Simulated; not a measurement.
# How the conductance of Ir/LiH/Pd changes with thickness, part 4 of 6

Wanted: T(E), the conductance and its decay constant for Ir/LiH/Pd. The lower electrode is Ir fcc(111), the upper one Pd fcc(111); the barrier is LiH rock salt(111) (H and H faces). In the first transport cell, after relaxation, the nearest pair of electrode and barrier is Ir–H at 1.88 Å, at a slant, at the lower face and Pd–H at 1.81 Å, at a slant, at the upper one. All share a net of side 2.737 Å, which strains the lower electrode by +0.0 %, the upper one by -1.8 % and the barrier by -3.5 %, against typed lattice constants near PBE's. The first steps treat the bulk electrodes alone.

PBE DFT, plane waves, PAW files (the session's first sound run).

So far, transmission at the Fermi level (a spin, zone mean): step 5 (transmission over a wide range of energy) 0.00610. Also channels of the lower lead: step 5 1.52.

### Step 6. Conductance on a fine mesh, atomic planes in the barrier 5, gap between the electrodes 6.99 Å

Level of this step: PBE DFT, plane waves, PAW files; ballistic transmission by layer matching between semi-infinite leads.

System of this step: Ir/LiH/Pd. The cell holds 21 atoms: 8 Ir, 3 H, 2 Li and 8 Pd. Cell: a = 2.737 Å, b = 2.737 Å, c = 52.988 Å, α = 90.0°, β = 90.0°, γ = 120.0°. Regions: left electrode, 8 atoms (8 Ir); barrier, 5 atoms (3 H and 2 Li); right electrode, 8 atoms (8 Pd). Vacuum lies along c.

The conductance needs T(E) within ten thermal energies of the Fermi level, on steps under 1.5 kT, and a finer mesh (30×30), since the current can rest on few wavevectors.

input.yaml reads:

```yaml
crystal:
  lattice:
    - [2.737, 0.0, 0.0]
    - [-1.3685, 2.3703115302, 0.0]
    - [0.0, 0.0, 52.9876682286]
  atoms:
    - { symbol: Ir, position: [0.66666667, 0.33333333, 0.1321062095] }
    - { symbol: Ir, position: [0.0, 0.0, 0.1743074541] }
    - { symbol: Ir, position: [0.33333333, 0.66666667, 0.2165086987] }
    - { symbol: Ir, position: [0.66666667, 0.33333333, 0.2587099433] }
    - { symbol: Ir, position: [0.0, 0.0, 0.3009111879] }
    - { symbol: Ir, position: [0.33333333, 0.66666667, 0.3431124324] }
    - { symbol: Ir, position: [0.66666667, 0.33333333, 0.385313677] }
    - { symbol: Ir, position: [0.0, 0.0, 0.4284826181] }
    - { symbol: H, position: [0.33333333, 0.66666667, 0.4478218669] }
    - { symbol: Li, position: [0.66666667, 0.33333333, 0.4728553659] }
    - { symbol: H, position: [0.0, 0.0, 0.4954507251] }
    - { symbol: Li, position: [0.33333333, 0.66666667, 0.5178078732] }
    - { symbol: H, position: [0.66666667, 0.33333333, 0.5436902406] }
    - { symbol: Pd, position: [0.0, 0.0, 0.5604026197] }
    - { symbol: Pd, position: [0.33333333, 0.66666667, 0.6054671038] }
    - { symbol: Pd, position: [0.66666667, 0.33333333, 0.649204885] }
    - { symbol: Pd, position: [0.0, 0.0, 0.6929426661] }
    - { symbol: Pd, position: [0.33333333, 0.66666667, 0.7366804472] }
    - { symbol: Pd, position: [0.66666667, 0.33333333, 0.7804182283] }
    - { symbol: Pd, position: [0.0, 0.0, 0.8241560094] }
    - { symbol: Pd, position: [0.33333333, 0.66666667, 0.8678937905] }
kpoints:
  mp_grid: { grid: [12, 12, 1] }
scf:
  occupations: { method: fermi_dirac, width: 0.1 }
  max_iter: 150
hamiltonian:
  xc: pbe
output:
  transmission:
    kmesh: [30, 30]
    e_range: [-0.26, 0.27]
    de: 0.0375
    leads: [[3, 4], [17, 18]]
```

On the command line:

```
$ dft run input.yaml --threads 4 --pin off --max-ram 10240MiB --backend cpu --events-out ev --progress --plain --runs-dir out
```

Numbers of over 12 decimals in the logs are rounded to 6 here.

Log:

```text
[...]
Crystal: 21 atoms, lattice volume = 343.760 Å³
Basis set: ecut = 420 eV, 6723 PW (Γ)
Bands: 174, of which v1, the nominal top of the filled ones, is band 145 counted from 1 (144 counted from 0)
Symmetry: 6 space group operations
[...]
k-points: 19 of 144 (time reversal used)
[...]
SCF iter   1: F=—  HF=-151722.707868 eV  |F-HF|=—  |Δ(HF+E_count)|=         —  Δρ=1.70e-2  dr2=6.71e1  ethr=1.77e-3  ⟨swp⟩=6.6  Hψ=12462  notcnv=0  defer=110
[...]
SCF iter  13: F=-151722.496624 eV  HF=-151722.496624 eV  |F-HF|=1.51e-8  |Δ(HF+E_count)|=   1.83e-9  Δρ=9.86e-7  dr2=1.58e-8  ethr=3.46e-11  ⟨swp⟩=11.1  Hψ=8254  notcnv=0
SCF 1 converged in 13 iterations: F = -151722.496624 eV  dr2 = 1.58e-8
[...]
transmission: 422 of 4186 steps passed
transmission: 838 of 4186 steps passed
[...]
transmission: 4186 of 4186 steps passed
SCF converged after 13 iterations
Free energy (F): -151722.496624 eV
[...]
Internal energy: -151721.793655 eV  (E = F + TS)
E sigma→0 (E₀):  -151722.145140 eV
Entropy (-TS):   -0.702969 eV (-33.475 meV/atom)
Fermi energy:    14.363564 eV
[...]
--- Band table (eV; the first three rows and the last of 19) ---
  k-point 0: bands = [... 141 lower, 13.2555, 13.3262, 13.3262, 13.4622, 13.4622, 13.5518, 13.5518, 13.8410, ... 25 higher]
  k-point 1: bands = [... 141 lower, 13.2690, 13.3392, 13.3414, 13.4153, 13.4395, 13.5305, 13.5577, 13.6462, ... 25 higher]
  k-point 2: bands = [... 141 lower, 13.1191, 13.3068, 13.3342, 13.3510, 13.4022, 13.5585, 13.6202, 13.8479, ... 25 higher]
  k-point 18: bands = [... 141 lower, 14.5600, 14.5812, 14.6259, 14.8638, 14.8914, 14.9123, 15.7941, 16.0756, ... 25 higher]
--- Transmission ---
  basis      : 55 plane waves across, 46 finite elements along
  points     : 91, standing for a mesh of 30 x 30
  filling    : by the input's occupations and mesh, since the crystals that have channels conduct as metals do. If one of these is a semiconductor, that mesh has misplaced its level
[...]
filled         : 15.9 meV under the level at which it is neutral
    channels       : 1.588889e0 a spin
    conductance    : 1.8991e15 S/m² at 300 K; may be off by some 0.0 % by where its bands' edges are placed, 6.2 % from the k-mesh, 0.1 % from the distance to neutral
    slowest decay  : 0.0631 /Å at (0.3333, 0.3333)
[...]
filled         : 18.8 meV over the level at which it is neutral
    channels       : 1.117778e0 a spin
[...]
slowest decay  : 0.0593 /Å at (0.2333, 0.1333)
  junction   : crystal 0 to crystal 1, 14.13 to 37.18 Å
    transmission   : 3.777750e-2 a spin
    conductance    : 5.1697e13 S/m² at 300 K (4.0067e13 on every other point, 5.3259e13 on every other energy)
    error estimate : 3.0 % from the energy spacing and 4.0 % from band edges of the leads and from resonances (wavevectors taken as independent; lower de), 16.3 % from the k-mesh, 62.2 % from the steps of its leads' Hamiltonians or their offsets (lay more layers), 1.4 % from the distance to neutral
    resistance     : 1.8710e-2 Ω µm² beyond half of each lead's own
```

The job ended after 3 min (4 threads of Arm Neoverse V1, shared host; peak memory 1.9 GiB; 8.9 min of CPU time).

Numbers from this step:

```yaml
free_energy: -151722.4966 eV
fermi_energy: 14.36 eV
transmission_at_the_fermi_level_a_spin_zone_mean: 0.03778
channels_of_the_lower_lead: 1.589
channels_of_the_upper_lead: 1.118
ballistic_conductance_of_the_lower_lead: 1.90e15 S/m²
potential_step_in_the_upper_lead: 8.7 meV
ballistic_conductance_of_the_upper_lead: 1.35e15 S/m²
junction_conductance: 5.17e13 S/m²
error_estimates_by_source_in_the_log_s_order: 3, 4, 16.3, 62.2, 1.4 %
resistance_area_product_beyond_the_leads: 0.01871 Ω um²
```

One spin. The transmission, zone mean by energy, zero at the Fermi level:

```csv
energy (eV),"transmission, zone mean"
-0.260,0.0823
-0.223,0.0655
-0.185,0.0601
-0.147,0.0653
-0.110,0.0702
-0.072,0.0460
-0.035,0.0442
0.003,0.0378
0.040,0.0416
0.077,0.0581
0.115,0.0513
0.152,0.0400
0.190,0.0365
0.228,0.0385
0.265,0.0254
```

One spin. Open channels, zone mean against energy, zero at the Fermi level:

```csv
energy (eV),lower lead,upper lead
-0.260,1.50,1.87
-0.223,1.52,1.83
-0.185,1.56,1.74
-0.147,1.56,1.65
-0.110,1.57,1.59
-0.072,1.58,1.39
-0.035,1.60,1.24
0.003,1.59,1.12
0.040,1.58,1.04
0.077,1.64,0.914
0.115,1.66,0.901
0.152,1.67,0.881
0.190,1.67,0.768
0.228,1.63,0.714
0.265,1.63,0.521
```

Transmission over k1 and k2. At 0.0025 eV from the Fermi level.

Ten even steps from '_' (0.000) to '@' (0.340), each cell a mean:
```
##%%@@......__________......##@@@@..________________________
__==++__......__________....__==++__________________________
__..::__....__..________..__....__....______________________
__..::__........__________....::::__::..____________________
____..__..........................__..__..__________________
____________..........____..........________________________
____________......______________......______________________
__....______....____________________....________....________
__..::__..__....________________________....__..__::..______
++==..__..........________________________..............==++
@@%%##__..::........______________________........::..__@@%%
####**..__..........________________________..........__..**
________....__..__....______________________......______::..
__________....______....______________________....______....
______________..________....________________......__________
__________________________........________........__________
____________________..__..............................__..__
______________________....__........__________........__::__
______________________......__..::__..________..__::..__::..
____________________________::::____..____________..____--::
++________________________..@@@@++..::..________..::....@@%%
@@##________________________@@@@@@____..____________..__--@@
```
Columns: k1 (b1) from -0.5 to 0.467; rows upwards: k2 (b2) from -0.5 to 0.467.

G = 5.2e13 S/m² (1/G = 0.0193 Ω µm²). The largest error estimate is 62 %, from the leads' potential steps. In the worse lead the potential repeats within 10 meV, which the program lets pass, though it still puts 62 % of error on the junction's conductance through them. By hand, Landauer's formula with T at one energy: G = (e²/h) ΣT / A = 3.874e-5 S × 0.0756 / 6.488 Å² = 4.5e13 S/m², with T summed over both spins. The printed value averages T over the Fermi window and is 1.1 times this.

### Step 7. Conductance on a fine mesh, atomic planes in the barrier 7, gap between the electrodes 9.3 Å

System of this step: Ir/LiH/Pd. The cell holds 23 atoms: 8 Ir, 4 H, 3 Li and 8 Pd. Its edges and angles: a = 2.737 Å, b = 2.737 Å, c = 55.299 Å, α = 90.0°, β = 90.0°, γ = 120.0°. Regions: left electrode, 8 atoms (8 Ir); barrier, 7 atoms (4 H and 3 Li); right electrode, 8 atoms (8 Pd). Vacuum lies along c.

Barrier layers are added or taken out in the middle, and the relaxed faces stay.

input.yaml reads:

```yaml
crystal:
  lattice:
    - [2.737, 0.0, 0.0]
    - [-1.3685, 2.3703115302, 0.0]
    - [0.0, 0.0, 55.2986786103]
  atoms:
    - { symbol: Ir, position: [0.66666667, 0.33333333, 0.1265853032] }
    - { symbol: Ir, position: [0.0, 0.0, 0.1670228978] }
    - { symbol: Ir, position: [0.33333333, 0.66666667, 0.2074604924] }
    - { symbol: Ir, position: [0.66666667, 0.33333333, 0.247898087] }
    - { symbol: Ir, position: [0.0, 0.0, 0.2883356816] }
    - { symbol: Ir, position: [0.33333333, 0.66666667, 0.3287732762] }
    - { symbol: Ir, position: [0.66666667, 0.33333333, 0.3692108708] }
    - { symbol: Ir, position: [0.0, 0.0, 0.4105757204] }
    - { symbol: H, position: [0.33333333, 0.66666667, 0.4291067545] }
    - { symbol: Li, position: [0.66666667, 0.33333333, 0.453094068] }
    - { symbol: H, position: [0.0, 0.0, 0.4747451351] }
    - { symbol: Li, position: [0.33333333, 0.66666667, 0.4955877216] }
    - { symbol: H, position: [0.66666667, 0.33333333, 0.5169872673] }
    - { symbol: Li, position: [0.0, 0.0, 0.5379593676] }
    - { symbol: H, position: [0.33333333, 0.66666667, 0.5627600741] }
    - { symbol: Pd, position: [0.66666667, 0.33333333, 0.5787740191] }
    - { symbol: Pd, position: [0.0, 0.0, 0.6219551944] }
    - { symbol: Pd, position: [0.33333333, 0.66666667, 0.6638651114] }
    - { symbol: Pd, position: [0.66666667, 0.33333333, 0.7057750285] }
    - { symbol: Pd, position: [0.0, 0.0, 0.7476849456] }
    - { symbol: Pd, position: [0.33333333, 0.66666667, 0.7895948626] }
    - { symbol: Pd, position: [0.66666667, 0.33333333, 0.8315047797] }
    - { symbol: Pd, position: [0.0, 0.0, 0.8734146968] }
kpoints:
  mp_grid: { grid: [12, 12, 1] }
scf:
  occupations: { method: fermi_dirac, width: 0.1 }
  max_iter: 150
hamiltonian:
  xc: pbe
output:
  transmission:
    kmesh: [30, 30]
    e_range: [-0.26, 0.27]
    de: 0.0375
    leads: [[3, 4], [19, 20]]
```

Log:

```text
[...]
Crystal: 23 atoms, lattice volume = 358.753 Å³
Basis set: ecut = 420 eV, 7043 PW (Γ)
Bands: 176, of which v1, the nominal top of the filled ones, is band 147 counted from 1 (146 counted from 0)
Symmetry: 6 space group operations
[...]
k-points: 19 of 144 (time reversal used)
[...]
SCF iter   1: F=—  HF=-151944.057492 eV  |F-HF|=—  |Δ(HF+E_count)|=         —  Δρ=1.56e-2  dr2=4.87e1  ethr=1.77e-3  ⟨swp⟩=6.6  Hψ=12515  notcnv=0  defer=83
[...]
SCF iter  12: F=-151943.865561 eV  HF=-151943.865561 eV  |F-HF|=6.84e-8  |Δ(HF+E_count)|=  3.49e-10  Δρ=1.93e-6  dr2=7.25e-8  ethr=3.41e-11  ⟨swp⟩=11.7  Hψ=10181  notcnv=0
SCF 1 converged in 12 iterations: F = -151943.865561 eV  dr2 = 7.25e-8
[...]
transmission: 449 of 4459 steps passed
transmission: 892 of 4459 steps passed
[...]
transmission: 4459 of 4459 steps passed
SCF converged after 12 iterations
Free energy (F): -151943.865561 eV
[...]
Internal energy: -151943.162686 eV  (E = F + TS)
E sigma→0 (E₀):  -151943.514123 eV
Entropy (-TS):   -0.702875 eV (-30.560 meV/atom)
Fermi energy:    13.905626 eV
[...]
--- Band table (eV; the first three rows and the last of 19) ---
  k-point 0: bands = [... 143 lower, 12.7980, 12.8682, 12.8682, 13.0049, 13.0049, 13.0936, 13.0936, 13.3829, ... 25 higher]
  k-point 1: bands = [... 143 lower, 12.8113, 12.8811, 12.8839, 12.9577, 12.9813, 13.0731, 13.0996, 13.1884, ... 25 higher]
  k-point 2: bands = [... 143 lower, 12.6609, 12.8494, 12.8761, 12.8956, 12.9421, 13.1004, 13.1627, 13.3898, ... 25 higher]
  k-point 18: bands = [... 143 lower, 14.1023, 14.1237, 14.1677, 14.4060, 14.4336, 14.4544, 15.3127, 15.6154, ... 25 higher]
--- Transmission ---
  basis      : 55 plane waves across, 49 finite elements along
  points     : 91, standing for a mesh of 30 x 30
[...]
filled         : 16.1 meV under the level at which it is neutral
    channels       : 1.588889e0 a spin
[...]
slowest decay  : 0.0632 /Å at (0.3333, 0.3333)
[...]
filled         : 18.7 meV over the level at which it is neutral
    channels       : 1.117778e0 a spin
[...]
slowest decay  : 0.0594 /Å at (0.2333, 0.1333)
  junction   : crystal 0 to crystal 1, 14.13 to 39.49 Å
    transmission   : 1.092400e-2 a spin
[...]
resistance     : 6.5450e-2 Ω µm² beyond half of each lead's own
```

Wall time 3.2 min (4 threads); peak memory 1.9 GiB; 9.3 min of CPU time.

Numbers from this step:

```
free energy                                         : -151943.8656 eV
Fermi energy                                        : 13.91 eV
transmission at the Fermi level (a spin, zone mean) : 0.01092
junction conductance                                : 1.51e13 S/m²
error estimates by source, in the log's order       : 3, 3.5, 19.3, 89.5, 2.9 %
resistance-area product beyond the leads            : 0.06545 Ω um²
```

One spin. Table of transmission, zone mean by energy, zero at the Fermi level:

```csv
energy (eV),"transmission, zone mean"
-0.260,0.0231
-0.223,0.0185
-0.185,0.0170
-0.147,0.0188
-0.110,0.0207
-0.072,0.0135
-0.035,0.0144
0.003,0.0109
0.040,0.0122
0.077,0.0204
0.115,0.0166
0.152,0.0116
0.190,0.0105
0.228,0.0127
0.265,0.00596
```

One spin. The open channels, zone mean by energy, zero at the Fermi level:

```csv
energy (eV),lower lead,upper lead
-0.260,1.50,1.87
-0.223,1.52,1.83
-0.185,1.56,1.74
-0.147,1.56,1.65
-0.110,1.57,1.60
-0.072,1.58,1.39
-0.035,1.60,1.24
0.003,1.59,1.12
0.040,1.58,1.04
0.077,1.64,0.914
0.115,1.66,0.901
0.152,1.67,0.881
0.190,1.67,0.768
0.228,1.63,0.714
0.265,1.63,0.521
```

Transmission over k1 and k2. At 0.0025 eV from the Fermi level.

Values, 12 rows by 16 columns, each cell a mean:
```
0.080 0.067 0.014 0.008 0.003 0.005 0.013 0.036 0.105 0.016 0.002 0.001 0.001 0.001 0.001 0.006
0.008 0.013 0.011 0.009 0.003 0.000 0.004 0.009 0.011 0.014 0.007 0.001 0.000 0.000 0.000 0.001
0.002 0.006 0.006 0.011 0.009 0.008 0.007 0.009 0.011 0.007 0.006 0.002 0.001 0.000 0.000 0.001
0.003 0.003 0.000 0.007 0.007 0.005 0.004 0.005 0.006 0.007 0.003 0.001 0.003 0.002 0.001 0.001
0.009 0.012 0.004 0.007 0.006 0.004 0.002 0.001 0.002 0.004 0.006 0.005 0.006 0.012 0.007 0.006
0.109 0.040 0.011 0.011 0.008 0.004 0.002 0.000 0.000 0.001 0.004 0.007 0.010 0.012 0.015 0.106
0.063 0.038 0.012 0.009 0.008 0.006 0.003 0.001 0.001 0.001 0.002 0.005 0.008 0.009 0.007 0.039
0.005 0.001 0.008 0.008 0.003 0.004 0.006 0.004 0.003 0.002 0.003 0.005 0.007 0.003 0.003 0.011
0.001 0.000 0.000 0.001 0.002 0.002 0.004 0.009 0.007 0.006 0.006 0.007 0.009 0.005 0.002 0.003
0.002 0.000 0.000 0.000 0.001 0.004 0.012 0.010 0.013 0.007 0.005 0.005 0.009 0.012 0.007 0.011
0.005 0.000 0.000 0.000 0.000 0.001 0.007 0.024 0.021 0.009 0.004 0.001 0.005 0.010 0.008 0.037
0.092 0.009 0.004 0.001 0.001 0.003 0.005 0.080 0.121 0.019 0.008 0.002 0.003 0.009 0.015 0.107
```
Columns: k1 (b1) from -0.5 to 0.467; rows upwards: k2 (b2) from -0.5 to 0.467.

G = 1.5e13 S/m² (1/G = 0.0661 Ω µm²), 0.29 times the step before of this kind. The largest error estimate is 90 %, from the leads' potential steps. In the worse lead the potential repeats within 10 meV, which the program lets pass, though it still puts 90 % of error on the junction's conductance through them.

### Step 8. Conductance on a fine mesh, 25 atoms

System of this step: Ir/LiH/Pd. The cell holds 25 atoms: 8 Ir, 5 H, 4 Li and 8 Pd. Cell: a = 2.737 Å, b = 2.737 Å, c = 57.610 Å, α = 90.0°, β = 90.0°, γ = 120.0°. Regions: left electrode, 8 atoms (8 Ir); barrier, 9 atoms (5 H and 4 Li); right electrode, 8 atoms (8 Pd). Vacuum lies along c.

Barrier layers are added or taken out in the middle, and the relaxed faces stay.

input.yaml reads:

```yaml
crystal:
  lattice:
    - [2.737, 0.0, 0.0]
    - [-1.3685, 2.3703115302, 0.0]
    - [0.0, 0.0, 57.609688992]
  atoms:
    - { symbol: Ir, position: [0.66666667, 0.33333333, 0.1215073388] }
    - { symbol: Ir, position: [0.0, 0.0, 0.1603227809] }
    - { symbol: Ir, position: [0.33333333, 0.66666667, 0.199138223] }
    - { symbol: Ir, position: [0.66666667, 0.33333333, 0.2379536651] }
    - { symbol: Ir, position: [0.0, 0.0, 0.2767691072] }
    - { symbol: Ir, position: [0.33333333, 0.66666667, 0.3155845493] }
    - { symbol: Ir, position: [0.66666667, 0.33333333, 0.3543999914] }
    - { symbol: Ir, position: [0.0, 0.0, 0.3941054917] }
    - { symbol: H, position: [0.33333333, 0.66666667, 0.4118931541] }
    - { symbol: Li, position: [0.66666667, 0.33333333, 0.4349182175] }
    - { symbol: H, position: [0.0, 0.0, 0.4557007529] }
    - { symbol: Li, position: [0.33333333, 0.66666667, 0.4757072398] }
    - { symbol: H, position: [0.66666667, 0.33333333, 0.4960104127] }
    - { symbol: Li, position: [0.0, 0.0, 0.5158222001] }
    - { symbol: H, position: [0.33333333, 0.66666667, 0.5363633038] }
    - { symbol: Li, position: [0.66666667, 0.33333333, 0.5564941092] }
    - { symbol: H, position: [0.0, 0.0, 0.5802999363] }
    - { symbol: Pd, position: [0.33333333, 0.66666667, 0.5956714826] }
    - { symbol: Pd, position: [0.66666667, 0.33333333, 0.6371204467] }
    - { symbol: Pd, position: [0.0, 0.0, 0.6773491491] }
    - { symbol: Pd, position: [0.33333333, 0.66666667, 0.7175778515] }
    - { symbol: Pd, position: [0.66666667, 0.33333333, 0.7578065539] }
    - { symbol: Pd, position: [0.0, 0.0, 0.7980352564] }
    - { symbol: Pd, position: [0.33333333, 0.66666667, 0.8382639588] }
    - { symbol: Pd, position: [0.66666667, 0.33333333, 0.8784926612] }
kpoints:
  mp_grid: { grid: [12, 12, 1] }
scf:
  occupations: { method: fermi_dirac, width: 0.1 }
  max_iter: 150
hamiltonian:
  xc: pbe
output:
  transmission:
    kmesh: [30, 30]
    e_range: [-0.26, 0.27]
    de: 0.0375
    leads: [[3, 4], [21, 22]]
```

Log:

```text
[...]
Crystal: 25 atoms, lattice volume = 373.745 Å³
Basis set: ecut = 420 eV, 7327 PW (Γ)
Bands: 179, of which v1, the nominal top of the filled ones, is band 149 counted from 1 (148 counted from 0)
Symmetry: 6 space group operations
[...]
k-points: 19 of 144 (time reversal used)
[...]
channels       : 1.588889e0 a spin
[...]
slowest decay  : 0.0633 /Å at (0.3333, 0.3333)
[...]
filled         : 18.7 meV over the level at which it is neutral
    channels       : 1.117778e0 a spin
[...]
slowest decay  : 0.0594 /Å at (0.2333, 0.1333)
  junction   : crystal 0 to crystal 1, 14.13 to 41.80 Å
    transmission   : 3.374267e-3 a spin
[...]
resistance     : 2.0739e-1 Ω µm² beyond half of each lead's own
[key lines of the parts left out:]
SCF converged after 12 iterations
Free energy (F): -152165.241997 eV
Fermi energy:    13.482841 eV
```

Run time: 3.3 min. Hardware: 4 threads; peak memory 2 GiB.

One spin. Transmission, zone mean against energy, zero at the Fermi level:

```csv
energy (eV),"transmission, zone mean"
-0.260,0.00641
-0.223,0.00531
-0.185,0.00497
-0.147,0.00547
-0.110,0.00601
-0.072,0.00416
-0.035,0.00477
0.003,0.00337
0.040,0.00378
0.077,0.00597
0.115,0.00433
0.152,0.00365
0.190,0.00327
0.228,0.00461
0.265,0.00147
```

G = 4.8e12 S/m² (1/G = 0.208 Ω µm²), 0.32 times the step before of this kind. Apart from band edges and resonances, the largest error estimate is 134 %, from the leads' potential steps. For edges and narrow resonances that could lie between the energies solved the program puts 156 %, while dropping every other energy moves G by 2.5 %. In the worse lead the potential repeats within 10 meV, which the program lets pass, though it still puts 134 % of error on the junction's conductance through them.

(Part 4 of 6 ends here.)

[Logs are printed without paths, hosts, clocks, repeated set-up lines and the standing remarks that a program may print on its own settings, such as how far it seeks lower states.]

[Hosts, paths, dates, database ids (printed as entryN), source tags and the programs' standing remarks are cut or masked in the printed files.]
